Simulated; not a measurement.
# Deforming LaN

```
La N
1.0
     0.00000    2.80644    2.80644
     2.80644    0.00000    2.80644
     2.80644    2.80644    0.00000
La N
1 1
Direct
  0.00000 0.00000 0.00000
  0.25000 0.25000 0.25000
```

Atoms are numbered in the order listed.

The structure comes from a relaxation in the same program, started in the zincblende type, and has space group F-43m. Whether it is a known phase or the ground state wasn't checked.

Spin–orbit coupling is left out, though it moves levels of the heavy atoms by tenths of an eV or more.

Level of theory: DFT, PBE, PAW with the program's default frozen-core files, scalar-relativistic.

Numerical set-up: a Γ-centred 11×11×11 k mesh, Fermi–Dirac smearing of 0.05 eV, cutoff 420 eV, no spin polarisation.

The unchanged cell is at 0.00 GPa.

x, y and z are the Cartesian axes of the cell as listed; fractional coordinates follow a strain, and an engineering shear is twice the off-diagonal strain component.

Vzz stands for the principal value of largest size of the field-gradient tensor, whatever its axis.

Spin–orbit coupling is left out, which moves gradients at and beside heavy atoms by some per cent and at worst by a factor of two.

Question: One change gave: energy change +0.2 meV/atom; stress change (xx, yy, zz, yz, xz, xy) 0.10, 0.10, -0.22, 0.00, 0.00, 0.00 GPa, compression positive; Vzz in 10²¹ V/m²: La1 0 → -0.92 (η = 0.00), N2 0 → -0.01 (η = 0.00); gap on the k mesh 1.22 → 1.20 eV. Which change was it?
A. z strained by +1 % at fixed volume
B. xy engineering shear strain of +3 %
C. atom 2 (N) moved by (0.0000, 0.0000, 0.0500) Å

Answer: A. For xy engineering shear strain of +3 %: energy change +2.4 meV/atom; stress change (xx, yy, zz, yz, xz, xy) 0.07, 0.07, 0.03, 0.00, 0.00, -1.17 GPa, compression positive; change of the force on La1 (0.000, 0.000, 0.097) eV/Å; Vzz in 10²¹ V/m²: La1 0 → 0.80 (η = 0.92), N2 0 → -0.17 (η = 0.95); gap on the k mesh 1.22 → 1.21 eV. For atom 2 (N) moved by (0.0000, 0.0000, 0.0500) Å: energy change +3.1 meV/atom; stress change (xx, yy, zz, yz, xz, xy) 0.09, 0.09, 0.03, 0.00, 0.00, -0.59 GPa, compression positive; change of the force on N2 (0.000, 0.000, -0.245) eV/Å; Vzz in 10²¹ V/m²: La1 0 → -2.18 (η = 0.94), N2 0 → -0.29 (η = 0.91); gap on the k mesh 1.22 → 1.21 eV.

Question: What force constant does this one finite step give for N2 along its displacement (all its periodic images move with it)?

Answer: k = −ΔF·u/|u|² = 4.90 eV/Å², so the force pulls the atom back.

Cost: 4 timed runs behind this (inputs of 2 atoms) needed 8 to 17 s of wall time each, on one thread (processor not recorded). The program was a development build.
